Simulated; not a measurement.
**From a trial cell to the properties of LuPO₄ in the scheelite structure**

Computed with an electronic-structure code (plane waves, PAW, 420 eV cutoff): PBE, scalar-relativistic, no spin polarisation, Γ-centred 8×8×8 mesh, 0.05 eV Gaussian smearing; PAW files: the program's generated set soft_2.

The compound is reported in the structure type of the start.

The start:

```yaml
crystal:
  lattice:
    - [-2.32268, 2.32268, 5.03963]
    - [2.32268, -2.32268, 5.03963]
    - [2.32268, 2.32268, -5.03963]
  atoms:
    - { symbol: P, position: [0.25000, 0.75000, 0.50000] }
    - { symbol: P, position: [0.50000, 0.50000, 0.00000] }
    - { symbol: Lu, position: [0.75000, 0.25000, 0.50000] }
    - { symbol: Lu, position: [0.00000, 0.00000, 0.00000] }
    - { symbol: O, position: [0.09420, 0.98630, 0.40930] }
    - { symbol: O, position: [0.57700, 0.68490, 0.59070] }
    - { symbol: O, position: [0.73630, 0.82700, 0.39210] }
    - { symbol: O, position: [0.43490, 0.34420, 0.60790] }
    - { symbol: O, position: [0.65580, 0.26370, 0.09070] }
    - { symbol: O, position: [0.17300, 0.56510, 0.90930] }
    - { symbol: O, position: [0.01370, 0.42300, 0.10790] }
    - { symbol: O, position: [0.31510, 0.90580, 0.89210] }
```

The runs in order:

| run | level | k-mesh | kind | V (Å³/atom) | P (GPa) | E − E(final) (meV/atom) | gap on the mesh (eV) |
| --- | --- | --- | --- | --- | --- | --- | --- |
| 1 | PBE | 8×8×8 | cell and atoms relaxed | 10.73 | 0.0 | 0.0 | 5.81 |
| 2 | PBE | 8×8×8 | cell and atoms relaxed | 10.73 | 0.0 | 0.0 | 5.81 |

The final structure (symmetry read at 0.01 Å). The structure is tetragonal, space group I4_1/a (No. 88). Conventional cell: a = 4.804 Å, b = 4.804 Å, c = 11.161 Å, α = 90.00°, β = 90.00°, γ = 90.00°. Around P (site symmetry -4) lie 4 O at 1.56 Å. Lu (site symmetry -4) is surrounded by 8 O at 2.31 to 2.40 Å. Around O (site symmetry 1) lie 1 P at 1.56 Å. (Shells end 15 % past the nearest neighbour.)

- At the final geometry the gap, band path included, is 5.81 eV.
- The equation of state gives B0 = 155 GPa.
- Against the elements' standard states, run alike and uncorrected, the formation energy is -2.87 eV/atom.
- The runs in the table took roughly 13 core-minutes.

**Why it comes out so.**

Within 0.6 eV of the edges the projected states are 96 % O 2p at the top of the valence band and 80 % Lu 5d at the bottom of the conduction band. The lowest excitation takes an electron from O back to Lu, as in ionic insulators.

Semilocal functionals underestimate band gaps, commonly by a third or more. For elements this heavy, spin–orbit coupling would shift levels and gaps; it isn't included here.
